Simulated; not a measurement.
# A sheet of PtSeS under strain

A free-standing layer, 3 atoms in a cell of 3.477 × 3.477 Å at 120° (1H type), 2.96 Å between its outer nuclei, built from a prototype, its stability not tested in these runs. The program: PBE+D3(BJ), PAW, 420 eV, 15×15×1 mesh. It is strained by x per cent equally along both axes, atoms relaxed; y is the tensile stress along x per length. The small cell can't ripple, as a free sheet would under compression.

```tsv
x (%)	y (N/m)	vacuum level over E_F (eV)
-4.0	-2.80	4.95
-2.0	-1.40	5.01
0.0	-0.01	5.05
2.0	?	?
4.0	2.17	5.05
7.0	2.99	4.97
```

Q: Fit y = c1 x + c2 x² to the other rows, give the stiffness, and predict the missing row.

A: Least squares on the rows shown. y = 0.6136 x − 0.02551 x². The stiffness C11 + C12 is 100 c1 = 61 N/m, and the parabola would peak at x = 12 %, far outside the rows, so that is no strength. With a term in x³ added, the coefficient of x becomes 0.6528, 6 % more, which shows how far this figure hangs on the form. At x = 2.0 the fit asked for gives 1.13 N/m. The run gave 1.21 N/m, so the fit is 0.08 N/m too low, within twice the rms miss on the fitted rows (0.07 N/m).

In the withheld run the vacuum level lies 5.06 eV over E_F. Spin–orbit coupling is left out, which can shift energies with elements as heavy as these.

Wall-clock times with 3 atoms in the input, where recorded: PBE+D3(BJ) cell relaxation, 1.8 min; PBE+D3(BJ) relaxation (5 runs), 85 s to 2.1 min each. They ran on one thread (processor not recorded). The times give a sense of scale, and aren't a controlled comparison. The program was a development build.
